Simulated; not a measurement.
## A strain series on MgBr2 (CdI2 type): xy shear, engineering strain (angle)

MgBr2 built on the CdI2 prototype, relaxed with r2SCAN+rVV10 in a plane-wave code, then strained (xy shear, engineering strain (angle); angles, axes as in the cell below) with the atoms relaxed again within the symmetry that is left. It is trigonal, P-3m1 (No. 164); a = 3.827 Å, c = 6.269 Å in the conventional setting, 26.51 Å³ an atom. Around Mg lie 6 Br at 2.67 Å; around Br lie 3 Mg at 2.67 Å. The values are computed, spin-unpolarised, and not measurements.

```xyz
3
Lattice="3.8274 0.0000 0.0000 -1.9137 3.3146 0.0000 0.0000 0.0000 6.2693" Properties=species:S:1:pos:R:3 pbc="T T T"
Mg    0.0000    0.0000    0.0000
Br    0.0000    2.2098    1.4998
Br    1.9137    1.1049    4.7695
```

Gaps are the least over each mesh (PBE 12×12×4, r2SCAN 12×12×4, HSE06 6×6×4 when unstrained) and the special points, which keep their unstrained names.

```tsv
strain (%)	gap, PBE (eV)	gap, r2SCAN (eV)	gap, HSE06 (eV)	edges, HSE06
-4.82	4.331	5.169	5.549	Γ
0.0	4.363	5.203	5.584	Γ
+4.02	4.339	5.178	5.558	Γ
```

Q: Estimate the row for a strain of +5.0 %.

A:
```tsv
strain (%)	gap, PBE (eV)	gap, r2SCAN (eV)	gap, HSE06 (eV)	edges, HSE06
+5.0	4.328	5.166	5.546	Γ
```

The runs are scalar-relativistic, without spin-orbit coupling.

The meshes of the hybrids are coarse, so their gaps aren't converged to the digits shown.

Wall-clock times with 3 atoms in the input: PBE single point (4 runs), 4.2 to 14 s each; r2SCAN single point (4 runs), 9.4 to 29 s each; HSE06 single point (4 runs), 55 s to 5 min each. They ran on 2 to 4 threads (processor not recorded). Each time covers all that its run computed. The program was a development build.
